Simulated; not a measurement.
## A series in volume per atom on SrTe

Results calculated with an electronic-structure code, not measured. Plane-wave density functional theory, PAW datasets, Gaussian smearing 0.05 eV: Kohn-Sham gaps of one periodic cell over its k-point mesh and, where one was run, its band path; band edges are those on the mesh.

Cell of the first row (space group Pm-3m, No. 221):
```
cell vectors (Å)
   5.6008     0.0000     0.0000
   0.0000     5.6008     0.0000
   0.0000     0.0000     3.9596
atoms (fractions of the cell vectors)
Sr  0.50000  0.00000  0.50000
Sr  0.00000  0.50000  0.50000
Te  0.00000  0.00000  0.00000
Te  0.50000  0.50000  0.00000
```

Settings of every row: paw set soft_2; functional PBEsol; spin treatment none; moment partition spheres; spin axis none; wave cutoff 420 eV; k mesh 6x6x8; SCF start atoms; lower state search light; symmetry use detected.

Atom first moment, atom hubbard u: 0 on all atoms.

Limits: no spin-orbit coupling, which shifts bands and narrows gaps of heavy elements; semilocal functionals tend to give too small a gap; the cell comes from a prototype or a list of computed structures and needn't be the stable phase.

Limits of some rows: a gap on the mesh alone may be smaller or close between its points (row 1, 2).

```csv
row,volume per atom (Å³),band gap (eV),direct gap (eV)
1,31.052,0.228,0.228
2,31.699,0.268,0.268
3,32.346,?,?
4,32.993,0.342,0.342
5,33.64,0.376,0.376
```

Question: what band gap should row 3 give?

Worked fit of band gap. Take t = volume per atom − 32, in Å³. The shown rows have t = -0.948, -0.301, 0.993, 1.64. Their means are 0.346 and 0.3035 eV; the sums about the means are S_tt = 4.186 and S_ty = 0.2394, whose ratio is the slope. Least squares give band gap = 0.2837 + 0.05719 × t eV. The rows lie off it by -0.001, 0.002, 0.002, -0.001. The withheld row has t = 0.346, so the fit gives 0.2837 + 0.05719 × (0.346) = 0.303 eV.

The calculation gave 0.307 eV. The fit lies 0.004 eV (1.3 % of the value, 2.7 % of the column's range) below it; its largest miss of a shown row is 0.002 eV.

The other values of row 3: direct gap 0.307 eV.

Wall-clock times with 4 atoms in the input: PBEsol fixed-volume relaxation (4 runs), 12 to 13 s each; PBEsol cell relaxation, 18 s. They ran on 4 threads (processor not recorded). Each time covers all that its run computed. The program was a development build.
